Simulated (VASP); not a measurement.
A VASP 6.6.1 relaxation on HgO

INCAR

```
GGA = CA
NELM = 79
NSW = 30
EDIFF = 1E-7
ISIF = 3
EDIFFG = -5E-3
IBRION = 2
LWAVE = .FALSE.
ICHARG = 11
ENCUT = 600
LASPH = .TRUE.
NBANDS = 16
LCHARG = .FALSE.
PREC = Accurate
LREAL = .FALSE.
SIGMA = 0.02
ISMEAR = -1
```

KPOINTS

```
KPOINTS created by Atomic Simulation Environment
0
Gamma
8 8 8
0 0 0
```

POSCAR

```
Hg O
 1.0000000000000000
     0.0000000000000000    2.4606982793816510    2.4606982793816510
     2.4606982793816510    0.0000000000000000    2.4606982793816510
     2.4606982793816510    2.4606982793816510   -0.0000000000000000
 Hg  O
   1   1
Cartesian
  0.0000000000000000 -0.0000000000000000  0.0000000000000000
  2.4606982793816510  2.4606982793816510  2.4606982793816510
```

The recommended LDA PAW datasets give the neutral cell 18 valence electrons.

Command

```
mpirun -np 1 vasp_std
```

Standard output (part)

```
POSCAR found type information on POSCAR HgO
 POSCAR found :  2 types and       2 ions
 LDA part: xc-table for (Slater(with rela. corr.)+CA(PZ))
 , standard interpolation
 POSCAR, INCAR and KPOINTS ok, starting setup
 WAVECAR not read
 WARNING: CHGCAR is incomplete
|     EEEEEEE  RRRRRR   RRRRRR   OOOOOOO  RRRRRR      ###     ###     ###     |
|     E        R     R  R     R  O     O  R     R     ###     ###     ###     |
|     E        R     R  R     R  O     O  R     R     ###     ###     ###     |
|     EEEEE    RRRRRR   RRRRRR   O     O  RRRRRR       #       #       #      |
|     E        R    R   R    R   O     O  R    R      ###     ###     ###     |
|     EEEEEEE  R     R  R     R  OOOOOOO  R     R     ###     ###     ###     |
|     ERROR: charge density could not be read from file CHGCAR for            |
|     ICHARG>10                                                               |
|       ---->  I REFUSE TO CONTINUE WITH THIS SICK JOB ... BYE!!! <----       |
```

VASP stopped before the first electronic step.

Task: Find the fault in these files.

Result: Density file missing or never updated. VASP stopped before the first electronic step.

The VASP run behind this (2 atoms in its input) lasted 1.2 s of wall time on one MPI rank of Intel Xeon Platinum 8488C. The host was shared with other jobs, which can slow a run.
